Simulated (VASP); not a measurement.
# Cd: RPA pressure from two volumes

Cd, Im-3m (no. 229), 1 atom in the cell. PBE, RPA total energies; PAW potentials Cd_GW (PBE set).

Long-wave limit: left out; k mesh of the exchange step: 8 × 8 × 8; Volumes (share of the given one): 0.97, 1.03.

## Input

INCAR.step1:
```
ISMEAR = 0 ; SIGMA = 0.1
EDIFF = 1E-8 ; PREC = Accurate
LASPH = True ; LREAL = False
LCHARG = False ; ENCUT = 300
GGA = PE ; LWAVE = True
ALGO = Normal ; KPAR = 4
```

INCAR.step2:
```
ISMEAR = 0 ; SIGMA = 0.1
EDIFF = 1E-8 ; PREC = Accurate
LASPH = True ; LREAL = False
LCHARG = False ; ENCUT = 300
GGA = PE ; ALGO = Eigenval
NELM = 1 ; LWAVE = False
PRECFOCK = Fast ; LHFCALC = True
AEXX = 1.0 ; ALDAC = 0.0
AGGAC = 0.0 ; KPAR = 4
```

INCAR.step3:
```
ISMEAR = 0 ; SIGMA = 0.1
EDIFF = 1E-8 ; PREC = Accurate
LASPH = True ; LREAL = False
LCHARG = False ; ENCUT = 300
GGA = PE ; ALGO = ACFDT
NOMEGA = 16 ; LWAVE = False
PRECFOCK = Fast
```

KPOINTS.step1:
```
k-points
0
Gamma
  8 8 8
```

KPOINTS.step3:
```
Automatic mesh
0
Gamma
  6 6 6
  0 0 0
```

POSCAR.step1:
```
Cd
1.0
   -1.7662973131      1.7662973131      1.7662973131
    1.7662973131     -1.7662973131      1.7662973131
    1.7662973131      1.7662973131     -1.7662973131
Cd
1
Direct
    0.0000000000      0.0000000000      0.0000000000
```

POSCAR.step4:
```
Cd
1.0
   -1.8019897035      1.8019897035      1.8019897035
    1.8019897035     -1.8019897035      1.8019897035
    1.8019897035      1.8019897035     -1.8019897035
Cd
1
Direct
    0.0000000000      0.0000000000      0.0000000000
```

Commands (each step's output is kept before the next begins):
```
cat potpaw_PBE.64/Cd_GW/POTCAR > POTCAR
cp INCAR.step1 INCAR
cp KPOINTS.step1 KPOINTS
cp POSCAR.step1 POSCAR
mpirun -np 4 vasp_std > vasp.out
cp INCAR.step2 INCAR
mpirun -np 4 vasp_std > vasp.out
rm WAVECAR CHG
cp INCAR.step3 INCAR
cp KPOINTS.step3 KPOINTS
mpirun -np 4 vasp_std > vasp.out
rm WAVECAR CHG
cp INCAR.step1 INCAR
cp KPOINTS.step1 KPOINTS
cp POSCAR.step4 POSCAR
mpirun -np 4 vasp_std > vasp.out
cp INCAR.step2 INCAR
mpirun -np 4 vasp_std > vasp.out
rm WAVECAR CHG
cp INCAR.step3 INCAR
cp KPOINTS.step3 KPOINTS
mpirun -np 4 vasp_std > vasp.out
```

## Result

- RPA pressure (GPa): -2.1
- Volumes (Å³/atom): 22.042, 23.405
- Energy, smaller less larger volume (meV/atom): -17.8
- Pressure with exact exchange and no correlation (GPa): 3.9
- Pressure from correlation alone (GPa): -6.0
- Pressure in PBE (GPa): 1.0

The pressure is the energy difference between the two volumes (0.97 and 1.03 of the given one) over their difference.

VASP 6.6.1 took 535 s on 4 cores (Intel Xeon Platinum 8175M @ 2.50GHz (Skylake/Cascade Lake)), a shared host.
